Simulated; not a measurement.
An input and the part of its output that reports the observables at the nuclei.

The cell is an entry of the Crystallography Open Database (COD), its atoms then relaxed with PBE in this cell.

```yaml
crystal:
  lattice:
    - [10.1299, 0.0, 0.0]
    - [0.0, 3.0723, 0.0]
    - [0.0, 0.0, 4.676]
  atoms:
    - { symbol: Mg, position: [0.1320717164, 0.75, 0.5120083444] }
    - { symbol: Mg, position: [0.3679282836, 0.25, 0.0120083444] }
    - { symbol: Mg, position: [0.6320717164, 0.75, 0.9879916556] }
    - { symbol: Mg, position: [0.8679282836, 0.25, 0.4879916556] }
    - { symbol: H, position: [0.9319818738, 0.75, 0.918266199] }
    - { symbol: H, position: [0.5680181262, 0.25, 0.418266199] }
    - { symbol: H, position: [0.4319818738, 0.75, 0.581733801] }
    - { symbol: H, position: [0.0680181262, 0.25, 0.081733801] }
    - { symbol: O, position: [0.4512588309, 0.75, 0.7848386546] }
    - { symbol: O, position: [0.0487411691, 0.25, 0.2848386546] }
    - { symbol: O, position: [0.9512588309, 0.75, 0.7151613454] }
    - { symbol: O, position: [0.5487411691, 0.25, 0.2151613454] }
    - { symbol: F, position: [0.2053404135, 0.25, 0.7575347562] }
    - { symbol: F, position: [0.2946595865, 0.75, 0.2575347562] }
    - { symbol: F, position: [0.7053404135, 0.25, 0.7424652438] }
    - { symbol: F, position: [0.7946595865, 0.75, 0.2424652438] }
kpoints:
  mp_grid: { grid: [3, 7, 5] }
scf:
  occupations: { method: fermi_dirac, width: 0.02 }
hamiltonian:
  xc: lda
  pseudopotentials: { kind: paw }
output:
  forces: true
  stress: true
  populations: true
  efg:
    quadrupole_moments_barn: { Mg: 0.1994, H: 0.00285783, O: -0.02558 }
    contact_densities: true
```

```sh
dft run input.yaml --threads 1 --pin off --max-ram 2560MiB --backend cpu --events-out ev --progress --plain --runs-dir out
```

Of the output, the block on the nuclei alone is shown; the set-up, the SCF iterations, energies, forces and stress are cut. One atom of each set with nearly equal values is shown.

```
--- PAW observables at the nuclei: V_zz in 10²¹ V/m², potentials from the cell's mean, atoms counted from 1 ---
  atom   1  Mg V_zz =    -0.438228   η = 0.6980   by run symmetry: allowed   C_q = -2.1129 MHz
            electrostatic potential = -1099.681935 V   contact ρ = 7712.938734 e/Å³
  atom   5  H  V_zz =    +4.228527   η = 0.0020   by run symmetry: allowed   C_q = +0.2922 MHz
            electrostatic potential = -37.057783 V   contact ρ = 2.877288 e/Å³
  atom   9  O  V_zz =   +11.297775   η = 0.0827   by run symmetry: allowed   C_q = -6.9879 MHz
            electrostatic potential = -619.442669 V   contact ρ = 2121.850257 e/Å³
  atom  13  F  V_zz =    -3.374690   η = 0.3575   by run symmetry: allowed
            electrostatic potential = -734.995133 V   contact ρ = 3083.752105 e/Å³
```

Hardware: 1 thread of Arm Neoverse V2 (aarch64; 8 cores open to the job, memory cap 2.5 GiB, no GPU), a shared host with a load of 0.7 a core. Wall time 15 s, CPU time 15 s, peak memory 0.47 GiB.

At this cell the principal stresses reach 5 GPa in size with LDA, which can matter for small gradients. The largest force is 0.6 eV/Å, so the atoms aren't at the calculated equilibrium and relaxing them would move these values.
